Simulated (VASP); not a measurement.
The system is In2BiSb.

```
CELL_PARAMETERS angstrom
2.31236 1.33504 7.55213
-2.31236 1.33504 7.55213
0.00000 -2.67008 7.55213
ATOMIC_POSITIONS crystal
Sb 0.00000 0.00000 0.00000
Bi 0.50000 0.50000 0.50000
In 0.62500 0.62500 0.62500
In 0.12500 0.12500 0.12500
```

The cell was built by a generator and needn't be a form met in nature.

* Program: VASP 6.6.1
* Task: relaxation of cell and atoms
* Functional: PBE
* Potentials or basis: VASP PAW PBE potentials, release 64 (Sb, Bi_d, In_d)
* Cutoff: 600 eV
* k mesh: 6 × 6 × 6
* Occupations: fermi-dirac, width 0.02 eV
* Spin: no spin polarisation

At the start: pressure 3.9 GPa; volume 34.97 Å³/atom.

Where does the relaxation end?

Over 14 steps the energy falls by 40.8 meV/atom and the volume is 38.32 Å³/atom (+9.6 %); space group R3m (No. 160, to 0.05 Å).

The path:
| step | energy change (eV) | largest force (eV/Å) | pressure (GPa) | volume (Å³) |
| --- | --- | --- | --- | --- |
| 1 | 0.0000 | 0.3879 | 3.86 | 139.88 |
| 2 | -0.1462 | 0.1785 | -0.85 | 157.63 |
| 3 | -0.1565 | 0.2153 | -0.06 | 153.61 |
| 4 | -0.1599 | 0.1476 | -0.06 | 153.46 |
| 5 | -0.1624 | 0.0659 | -0.04 | 153.00 |
| 6 | -0.1629 | 0.0509 | 0.03 | 153.12 |
| 7 | -0.1629 | 0.0495 | 0.05 | 153.14 |
| 8 | -0.1630 | 0.0256 | -0.05 | 153.47 |
| 9 | -0.1630 | 0.0256 | -0.04 | 153.47 |
| 10 | -0.1631 | 0.0070 | 0.03 | 153.29 |
| 11 | -0.1631 | 0.0093 | -0.01 | 153.29 |
| 12 | -0.1631 | 0.0068 | 0.00 | 153.29 |
| 13 | -0.1631 | 0.0063 | 0.00 | 153.29 |
| 14 | -0.1631 | 0.0039 | 0.00 | 153.28 |

Final structure:
```xyz
4
Lattice="2.3856 1.3774 7.7748 -2.3856 1.3774 7.7748 0.0000 -2.7547 7.7748" Properties=species:S:1:pos:R:3 pbc="T T T"
Sb    0.0000    0.0000   23.3159
Bi    0.0000    0.0000   11.6670
In    0.0000    0.0000   14.6258
In    0.0000    0.0000    2.8713
```

Run time: the PBE cell relaxation behind this (4 atoms in its input) took 55 min on one MPI rank of Intel Xeon Platinum 8559C (Emerald Rapids). Command: `mpirun -np 1 vasp_std > vasp.out`. The host was shared with other jobs.
